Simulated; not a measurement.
# Polymorphs of ScIn2Se2

Theory: DFT PBE, scalar-relativistic, plane waves, PAW. All cells share a 420 eV cutoff and Γ-centred k meshes spaced at most about 0.3 Å⁻¹ (about 0.25 or finer for metals, 2π included). No spin polarisation.

Energies over the elements count from the elements' standard structures at the same level, with no fitted energy shifts.

Temperature and zero-point effects are left out. The comparison covers the computed candidates alone. For metals, differences of a few meV/atom aren't resolved. In P-3m1 at 27.7 Å³/atom, P-3m1 at 26.6 Å³/atom, R-3m, P-6m2 an odd number of electrons in the primitive cell allows no gap without spin; a larger cell or a magnetic state could open one. A magnetic state wasn't ruled out in cells without spin, among them P-3m1 at 27.7 Å³/atom, P-3m1 at 26.6 Å³/atom, R-3m, P-6m2. The reference form of Se is held partly by dispersion forces, which this level lacks.

Invented guesses were relaxed alike, and ends that match in structure were merged. ΔE counts from the first row. Coordination counts Se atoms around In and Sc (those within 1.25 times the shortest such distance or 1.15 times the sum of covalent radii, 1.27 where that leaves under three; the shortest distance is added where it exceeds 1.18 times the sum of covalent radii). The ends were matched against large subsets of the Crystallography Open Database and the Materials Project, so a missing match doesn't prove that a structure is unreported.

```
#                         reached from  type and space group  atoms  Å³/atom           coordination  ΔE (meV/atom)  gap on mesh (eV)  in databases
1  a cell proposed by chemical analogy       P-3m1 (No. 164)      5     27.7  Sc 6, In 3 from 3.2 Å              0              0.00      no match
2              CaGa2P2 type (P6_3/mmc)    P6_3/mmc (No. 194)     10     27.6  Sc 6, In 3 from 3.2 Å              1              0.00      no match
3                TbAl2Si2 type (P-3m1)       P-3m1 (No. 164)      5     26.6  Sc 6, In 3 from 3.2 Å              2              0.00      no match
4  a cell proposed by chemical analogy        R-3m (No. 166)      5     27.7  Sc 6, In 3 from 3.2 Å              4              0.00      no match
5  a cell proposed by chemical analogy       P-6m2 (No. 187)      5     27.2  Sc 6, In 3 from 3.2 Å             67              0.00      no match
```

The first two are tied within the noise. The first: Space group P-3m1 (No. 164), trigonal, a = 3.798 Å, c = 11.101 Å. Sc has 6 Se at 2.71 Å, 6 Sc at 3.80 Å and 2 In at 3.93 Å; In has 3 Se at 3.21 Å, 1 In at 3.24 Å, 6 In at 3.80 Å and 1 Sc at 3.93 Å; Se has 3 Sc at 2.71 Å and 3 In at 3.21 Å. Its energy over the elements is −0.87 eV/atom. It lies below the elements, which doesn't yet make it stable against other compounds or structures. An observed structure of this formula, if there is one, may be missing.

```
Sc In Se
1.0
     3.79823    0.00000    0.00000
    -1.89912    3.28937    0.00000
     0.00000    0.00000   11.10126
Sc In Se
1 2 2
Direct
  0.00000 0.00000 0.00000
  0.00000 0.00000 0.64587
  0.00000 0.00000 0.35413
  0.66667 0.33333 0.85720
  0.33333 0.66667 0.14280
```

The second: Space group P6_3/mmc (No. 194), hexagonal, a = 3.805 Å, c = 22.017 Å. Sc has 6 Se at 2.71 Å; around In lie 1 In at 3.13 Å, 3 Se at 3.22 Å and 6 In at 3.80 Å; Se is surrounded by 3 Sc at 2.71 Å and 3 In at 3.22 Å. Counting Se atoms around In and Sc, the first and the second both have Sc 6, In 3 from 3.2 Å. Cells relaxed within their symmetry can be saddle points.
